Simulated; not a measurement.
**Formation energy of CsCl-type HfPt**

Level of theory: DFT, r²SCAN, scalar-relativistic, no spin polarisation; plane waves to 500 eV with PAW datasets, Γ-centred 10×10×10 mesh, 0.05 eV Gaussian smearing. The datasets are the program's generated set soft_2.

The start was a prototype's sites filled with these elements; the Crystallography Open Database holds the compound in this structure.

The structure is cubic, space group Pm-3m (No. 221). Conventional cell: a = 3.313 Å, b = 3.313 Å, c = 3.313 Å, α = 90.00°, β = 90.00°, γ = 90.00°. Around Hf (site symmetry m-3m) lie 8 Pt at 2.87 Å. Pt (site symmetry m-3m) has 8 Hf at 2.87 Å as nearest neighbours. (Shells end 15 % past the nearest neighbour.)

The elements were computed in their standard states with the same datasets, cutoff and functional. Total energies depend on the potentials used, so only differences within one code and one set of settings carry meaning.

Energy of the relaxed cell (2 atoms, smearing extrapolated to zero): -28271.875 eV. Elements, in eV/atom: Hf -15733.062, Pt -12536.783.

Q: What is the formation energy?

A: [-28271.875 − (1 × -15733.062 + 1 × -12536.783)] / 2 = -1.01 eV/atom, or -98 kJ per mole of atoms.

The value is for 0 K, without zero-point energy. A negative value shows stability against the elements alone, not against other compounds or structures.

These numbers lack spin–orbit coupling. The relaxed cell is 8 % larger in volume than the cell of this structure in the Crystallography Open Database (16.85 Å³/atom, 1964).

The r2SCAN single point behind this (2 atoms in its input) took 19 s (wall time) on 2 threads of Arm Neoverse V1, with a peak memory of 0.44 GiB. The command was `dft run input.yaml --threads 2 --pin off --max-ram 2662MiB --backend cpu --events-out ev --progress --plain --runs-dir out`. The host was shared, and the program was a development build.
